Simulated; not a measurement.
All numbers below come from an electronic-structure code, DFT PBE, scalar-relativistic, plane waves, PAW. Settings: cutoff 420 eV, Γ-centred meshes spaced at most about 0.3 Å⁻¹, and about 0.25 Å⁻¹ or finer for metals (2π included), Gaussian smearing. No spin polarisation.

All energies are static (0 K, no zero-point motion).

Two relaxed structures of CsCuAg₃:

A.

```yaml
crystal:
  lattice:
    - [5.84298, 0.00000, 0.00000]
    - [-2.92149, 5.06017, 0.00000]
    - [0.00000, 0.00000, 4.32970]
  atoms:
    - { symbol: Cs, position: [0.66667, 0.33333, 0.00000] }
    - { symbol: Cu, position: [0.33333, 0.66667, 0.00000] }
    - { symbol: Ag, position: [0.16518, 0.33035, 0.50000] }
    - { symbol: Ag, position: [0.66965, 0.83482, 0.50000] }
    - { symbol: Ag, position: [0.16518, 0.83482, 0.50000] }
```

B.

```yaml
crystal:
  lattice:
    - [5.47218, 0.00000, 0.00000]
    - [-2.73609, 4.73905, 0.00000]
    - [0.00000, 0.00000, 6.48158]
  atoms:
    - { symbol: Cs, position: [0.00000, 0.00000, 0.00000] }
    - { symbol: Cu, position: [0.00000, 0.00000, 0.50000] }
    - { symbol: Ag, position: [0.50000, 0.00000, 0.50000] }
    - { symbol: Ag, position: [0.00000, 0.50000, 0.50000] }
    - { symbol: Ag, position: [0.50000, 0.50000, 0.50000] }
```

Problem. Which would you expect to be lower, and how large is the difference?

Solution. B is lower, by 102 meV/atom. A has space group P-6m2 (No. 187), 25.6 Å³/atom and no gap on its mesh; B has space group P6/mmm (No. 191), 33.6 Å³/atom and no gap. Counting all near atoms (those within 1.25 times the shortest distance at each site; a plus sign parts nearer from farther groups), A has Cs 15, Cu 6+3, Ag 6 and B has Cs 2, Cu 6+2, Ag 6. The lower one is the more open, so pressure narrows the difference. Even the lower one lies +0.13 eV/atom against the reference forms of the elements (uncorrected), so neither is stable at this level. Both come from invented guesses.

Cells relaxed within their symmetry can be saddle points.
